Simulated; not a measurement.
# SbAs: frozen-core PAW against all-electron methods

```xyz
2
Lattice="0.0000 2.9250 2.9250 2.9250 0.0000 2.9250 2.9250 2.9250 0.0000" Properties=species:S:1:pos:R:3 pbc="T T T"
As    0.0000    0.0000    0.0000
Sb    2.9250    2.9250    2.9250
```

Atom numbers follow the list: As1, Sb2.

The cell was built from the rocksalt type and relaxed in the same program, and has space group Fm-3m; it needn't be a known or the stable phase.

Spin–orbit coupling is left out, though it moves levels of the heavy atoms by tenths of an eV or more.

Levels of theory: DFT, PBE, PAW with the program's default frozen-core files, scalar-relativistic; DFT, PBE, all-electron PAW with datasets made for the crystal, scalar-relativistic; DFT, PBE, all-electron LAPW, scalar-relativistic.

For PAW: a Γ-centred 13×13×13 k mesh, Fermi–Dirac smearing of 0.03 eV, cutoff 420 eV, no spin polarisation. The crystal-made all-electron datasets (AE datasets) take a cutoff of 180 eV at this cell. LAPW targets a basis error of 1 meV/atom. The runs share mesh, smearing and spin set-up. Plane-wave (PAW) pressures include the program's estimate of the Pulay term.

Stress and pressure are positive in compression.

Levels count from the Fermi level.

| quantity | PAW | AE datasets | LAPW |
| --- | --- | --- | --- |
| pressure (GPa) | 0.02 | 0.02 | 0.03 |
| highest filled level at Γ (eV) | -1.772 | -1.772 | -1.772 |
| lowest empty level at Γ (eV) | 3.644 | 3.643 | 3.643 |
| highest filled level at W (eV) | -0.016 | -0.016 | -0.016 |
| lowest empty level at W (eV) | 0.412 | 0.412 | 0.412 |

PAW's pressure differs from the LAPW value by about 0.01 GPa or less.

Timing: 3 timed runs behind this (inputs of 2 atoms) needed 7.7 to 24 s of wall time each, on one thread of Intel Xeon Platinum 8488C (Sapphire Rapids). Launch command: `dft run input.yaml --threads 1 --pin off --max-ram 2048MiB --backend cpu --events-out ev --progress --plain --runs-dir out`. The hosts were shared, and the program was a development build.
